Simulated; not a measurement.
A single-point calculation of CaTiO3 in the cubic perovskite structure with the program, at the level r2SCAN. The cell was relaxed with r2SCAN and then strained (uniaxial -1.0 % along z, other directions held), with the atoms relaxed again with r2SCAN; k points keep the names of the unstrained zone.

```yaml
crystal:
  lattice:
    - [3.8520182937, 0.0, 0.0]
    - [0.0, 3.8520182937, 0.0]
    - [0.0, 0.0, 3.8134981108]
  atoms:
    - { symbol: Ca, position: [0.0, 0.0, 0.0] }
    - { symbol: Ti, position: [0.5, 0.5, 0.5] }
    - { symbol: O, position: [0.5, 0.5, 0.0] }
    - { symbol: O, position: [0.5, 0.0, 0.5] }
    - { symbol: O, position: [0.0, 0.5, 0.5] }
kpoints:
  mp_grid: { grid: [6, 6, 6] }
  band_path:
    path: [[0.0, 0.0, 0.0], [0.0, 0.5, 0.0], [0.5, 0.5, 0.0], [0.5, 0.5, 0.5]]
    npoints: 1
hamiltonian:
  xc: r2scan
scf:
  occupations: { method: fixed }
  n_extra_bands: 5
output:
  forces: true
  stress: true
  eigenvalues: true
```

The output follows, shortened, with numbered blanks.
```
Functional definition: r2SCAN
Crystal: 5 atoms, lattice volume = 56.585 Å³
[1]
Bands: 25, of which v1, the nominal top of the filled ones, is band 20 counted from 1 (19 counted from 0)
Symmetry: 16 space group operations
Space group: P4/mmm (ITA 123)
k-points: 40 of 216
SCF converged after 8 iterations
Free energy (F): -6040.906369 eV
Fermi energy:    9.273453 eV
--- Per-component energies (eV) ---
  E_band       = -308.956236
  E_kinetic    = 1084.561828
  E_local      = -2432.413418
  E_nonlocal   = 205.818118
  E_hartree    = 894.827198
  E_xc         = -454.514150
  E_vxc        = -650.460162
  E_paw        = -2397.779363
  E_vpaw       = -347.696408
  E_vtau       = 41.574886
  E_ewald      = -2940.840018
  E_core_change = -0.569945
--- Stress (GPa, compression-positive) ---
[2]
--- Band table (eV; the first three rows and the last of 40) ---
  k-point 0: bands = […, 7.9805, 7.9805, 8.0148, 8.7974, 8.7974, 8.8082, 11.6004, 11.6182, 11.6182, 14.1584, …]
  k-point 1: bands = […, 7.6252, 7.6252, 7.7850, 7.9620, 8.6614, 8.6614, 11.6476, 12.2301, 12.2301, 14.1892, …]
  k-point 2: bands = […, 6.8459, 6.9515, 6.9515, 7.3804, 8.5306, 8.5306, 11.7468, 13.2595, 13.2595, 14.2099, …]
  k-point 39: bands = […, 4.6767, 4.7518, 4.7684, 9.2490, 9.2735, 9.2735, 14.3333, 14.3937, 14.3937, 15.6978, …]
```

Question: What stood in the gaps? They hold the stress, cutoff and plane waves at Γ.

Answer:
```
[1]
Basis set: ecut = 500 eV, 1401 PW (Γ)
[2]
        1.113076       0.000000       0.000000
        0.000000       1.113076       0.000000
        0.000000       0.000000       3.962582
  P = ⅓ Tr σ = 2.0629 GPa (20.629 kbar)
```

Run as `dft run input.yaml --threads 2 --pin off --max-ram 29491MiB --backend cpu --events-out ev --progress --plain --runs-dir out`. Wall time 3.4 s on 2 threads of AMD EPYC 7R13 Processor (Zen 3), on a shared host; peak host memory 0.52 GiB.

All values are calculated for a non-magnetic cell, which may be hypothetical.
